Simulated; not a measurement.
## Be3CdTe4: from a guess to a relaxed structure

The calculation used DFT PBE, scalar-relativistic, plane waves, PAW. Cutoff 420 eV, Gaussian smearing, Γ-centred meshes. Cell and atoms relax first on a coarse mesh, the cell is then made exact in the group found at 0.06 to 0.08 Å, and last on a converged mesh; the steps can't lower the symmetry of their start. No spin polarisation.

This trial cell of Be3CdTe4 was written down by chemical analogy (Pmn2_1, No. 31). Its size is a guess.

```cif
data_structure
_symmetry_space_group_name_H-M 'Pmn2_1'
_symmetry_Int_Tables_number 31
_cell_length_a 8.0000
_cell_length_b 6.9500
_cell_length_c 6.6500
_cell_angle_alpha 90.000
_cell_angle_beta 90.000
_cell_angle_gamma 90.000
_cell_volume 369.74
loop_
_atom_site_label
_atom_site_type_symbol
_atom_site_symmetry_multiplicity
_atom_site_Wyckoff_symbol
_atom_site_fract_x
_atom_site_fract_y
_atom_site_fract_z
_atom_site_occupancy
Be1 Be 4 b 0.75000 0.67000 0.50000 1
Be2 Be 2 a 0.50000 0.83000 0.00000 1
Cd1 Cd 2 a 0.00000 0.83000 0.00000 1
Te1 Te 2 a 0.00000 0.83000 0.39000 1
Te2 Te 2 a 0.50000 0.83000 0.37000 1
Te3 Te 4 b 0.75000 0.67000 0.87000 1
```

Formation energies are uncorrected and refer to the elements' standard structures at the same level.

**Question.** Which structure results?

**Answer.** The symmetry stays Pmn2_1 (No. 31). The volume per atom grows by 10.6 %, from 23.1 to 25.6 Å³. The shortest distance goes from 2.40 Å (Be–Te) to 2.44 Å (Be–Te). Conventional cell: a = 8.322 Å, b = 7.179 Å, c = 6.846 Å. Be on a site of symmetry 1 is surrounded by 4 Te at 2.45–2.51 Å; around Be on a site of symmetry m lie 4 Te at 2.44–2.48 Å; Cd has 4 Te at 2.81–2.82 Å; Te on a site of symmetry m has 3 Be at 2.48–2.51 Å and 1 Cd at 2.81 Å; Te on a second site of symmetry m has 3 Be at 2.48 Å and 1 Cd at 2.82 Å; 1 more site not described.

Space group Pmn2_1 (No. 31). a = 8.322 Å, b = 7.179 Å, c = 6.846 Å, α = 90.00°, β = 90.00°, γ = 90.00°
```csv
atom,site,symmetry,x,y,z
Be,4b,1,0.7511,0.6626,0.4993
Be,2a,m..,0.5000,0.8203,0.9996
Cd,2a,m..,0.0000,0.8372,0.0052
Te,2a,m..,0.0000,0.8434,0.4159
Te,2a,m..,0.5000,0.7944,0.3605
Te,4b,1,0.7272,0.6515,0.8601
```

**Question.** How does it come out in energy, and is it a metal?

**Answer.**

* Formation energy: −0.352 eV/atom
* Gap on the 4×4×4 mesh of the 16-atom cell: 1.80 eV

It lies below the elements, which doesn't yet make it stable against other compounds or structures.

The last run used Gaussian smearing of 0.02 eV. Spin–orbit coupling, which can matter for Te, is left out. Kohn–Sham gaps at this level usually fall short of measured ones. The missing spin–orbit coupling can work the other way here. The reference form of Te is held partly by dispersion forces, which this level lacks. A later test with randomly moved atoms came back to the same energy, though modes that don't fit the test's cell weren't probed.

Time and hardware: of two of the runs behind this (PBE cell relaxation; inputs of 16 atoms), the shorter took 3.5 min of wall time and the longer 10 min, on one thread of Intel Xeon at 2.7 GHz. Launch command: `dft run input.yaml --threads 1 --pin off --max-ram 2560MiB --backend cpu --events-out ev --progress --plain --runs-dir out`. The hosts were shared, and the program was a development build.
